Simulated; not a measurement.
The calculation used DFT PBE, scalar-relativistic, plane waves, PAW. All cells share a 420 eV cutoff and Γ-centred k meshes spaced at most about 0.3 Å⁻¹ (2π included). No spin polarisation.

Each guess is relaxed in cell and atoms at zero pressure, on a coarse mesh first where it starts far from rest and then on a converged one. The steps can't lower the symmetry of the start, but it can rise. Energies are static (0 K, no zero-point motion).

Two unrelaxed guesses for SnPb3O4:

A.

```yaml
crystal:
  lattice:
    - [3.96304, 0.00000, 0.00000]
    - [0.00000, 3.96304, 0.00000]
    - [0.00000, 0.00000, 10.01529]
  atoms:
    - { symbol: Sn, position: [0.50000, 0.50000, 0.38245] }
    - { symbol: Pb, position: [0.00000, 0.00000, 0.11755] }
    - { symbol: Pb, position: [0.00000, 0.00000, 0.61755] }
    - { symbol: Pb, position: [0.50000, 0.50000, 0.88245] }
    - { symbol: O, position: [0.00000, 0.50000, 0.00000] }
    - { symbol: O, position: [0.00000, 0.50000, 0.50000] }
    - { symbol: O, position: [0.50000, 0.00000, 0.00000] }
    - { symbol: O, position: [0.50000, 0.00000, 0.50000] }
```

B.

```yaml
crystal:
  lattice:
    - [5.57847, 0.00000, 0.00000]
    - [0.00000, 5.57847, 0.00000]
    - [0.00000, 0.00000, 5.05463]
  atoms:
    - { symbol: Sn, position: [0.50000, 0.50000, 0.23537] }
    - { symbol: Pb, position: [0.00000, 0.00000, 0.23537] }
    - { symbol: Pb, position: [0.00000, 0.50000, 0.76463] }
    - { symbol: Pb, position: [0.50000, 0.00000, 0.76463] }
    - { symbol: O, position: [0.75000, 0.75000, 0.00000] }
    - { symbol: O, position: [0.25000, 0.25000, 0.00000] }
    - { symbol: O, position: [0.75000, 0.25000, 0.00000] }
    - { symbol: O, position: [0.25000, 0.75000, 0.00000] }
```

Question: Where do they end, and which end is lower?

Answer: B ends lower, by 13 meV/atom. A: P4mm at 19.7 Å³/atom → P4mm at 21.8 Å³/atom; B: P4mm at 19.7 Å³/atom → P4mm at 21.8 Å³/atom. Counting O atoms around Pb and Sn (those within 1.25 times the shortest such distance or 1.15 times the sum of covalent radii), the end of A and the end of B both have Sn 4, Pb 4. End of A. Conventional cell: a = 4.002 Å, c = 10.913 Å. Sn has 4 O at 2.28 Å; Pb on its first site is surrounded by 4 O at 2.35 Å; O on its first site has 4 Pb at 2.33–2.35 Å and 4 O at 2.83 Å; 3 more sites not described. End of B. Conventional cell: a = 5.657 Å, c = 5.457 Å. Sn is surrounded by 4 O at 2.23 Å; around Pb on a site of symmetry 2mm lie 4 O at 2.35 Å; O is surrounded by 1 Sn at 2.23 Å, 3 Pb at 2.35–2.37 Å and 4 O at 2.77–2.88 Å; 1 more site not described.

Cells without such a test can be saddle points. Shaken at random and relaxed again, the end of A came back. Neither end is the lowest form computed: that has space group I4mm (No. 107) and lies 1 meV/atom below the better end. Weakly bound directions are ill-defined at this level, which has no dispersion term (P4mm at 21.8 Å³/atom), and this can change margins and order among such cells. Spin–orbit coupling, which can matter for Pb, is left out. Some types were kept out of the candidates beforehand, so the set may lack a known form.
